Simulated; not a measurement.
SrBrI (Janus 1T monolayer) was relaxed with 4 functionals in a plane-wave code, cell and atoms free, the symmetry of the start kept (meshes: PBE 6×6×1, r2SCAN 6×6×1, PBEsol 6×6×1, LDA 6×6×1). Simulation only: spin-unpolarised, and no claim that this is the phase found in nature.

The r2SCAN result:
```yaml
crystal:
  lattice:
    - [4.68124, 0.00000, 0.00000]
    - [-2.34062, 4.05407, 0.00000]
    - [0.00000, 0.00000, 31.40032]
  atoms:
    - { symbol: Sr, position: [0.00000, 0.00000, 0.29058] }
    - { symbol: Br, position: [0.33333, 0.66667, 0.33809] }
    - { symbol: I, position: [0.66667, 0.33333, 0.23120] }
```
Two periodic directions, a and b.

The sheet's in-plane cell has a = 4.681 Å, b = 4.681 Å (γ = 120.0°), and its outermost atoms lie 3.36 Å apart along the normal. Sr is surrounded by 3 Br at 3.09 Å and 3 I at 3.28 Å; Br is surrounded by 3 Sr at 3.09 Å; I is surrounded by 3 Sr at 3.28 Å.

(1) Order the functionals by the relaxed area, smallest first.
A. PBE
B. LDA
C. r2SCAN
D. PBEsol

(2) What lattice does PBEsol give?

(3) What lattice does PBE give?

(4) Held at the r2SCAN cell, what mean stress do LDA and PBE find, and does its sign point to their own minimum?

## Answers

(1) B (5.89 Å²/atom), D (6.13 Å²/atom), C (6.33 Å²/atom), A (6.40 Å²/atom).

(2) a = 4.610 Å; the area differs by -3.0 % from r2SCAN's. Sr is surrounded by 3 Br at 3.05 Å and 3 I at 3.24 Å; Br is surrounded by 3 Sr at 3.05 Å; I is surrounded by 3 Sr at 3.24 Å.

(3) a = 4.709 Å; the area differs by +1.2 % from r2SCAN's. Sr has 3 Br at 3.10 Å and 3 I at 3.30 Å; Br has 3 Sr at 3.10 Å; I has 3 Sr at 3.30 Å.

(4) Yes. LDA -1.33 N/m, and its relaxed area is -6.9 % from r2SCAN's; PBE +0.23 N/m, and its relaxed area is +1.2 % from r2SCAN's. Compression counts positive, so a positive stress asks for a larger cell.

Wall times with 3 atoms in the input: LDA single point, 7.9 s; PBE band structure, 11 s; PBEsol relaxation, 25 s; LDA relaxation, 25 s; PBE relaxation, 29 s; r2SCAN relaxation, 60 s. They ran on 4 threads of AMD EPYC (Zen 3). Launch command: `dft run input.yaml --threads 4 --pin off --max-ram 5529MiB --backend cpu --events-out ev --progress --plain --runs-dir out`. The times give a sense of scale, and aren't a controlled comparison. The hosts were shared, so the times are rough. The program was a development build.
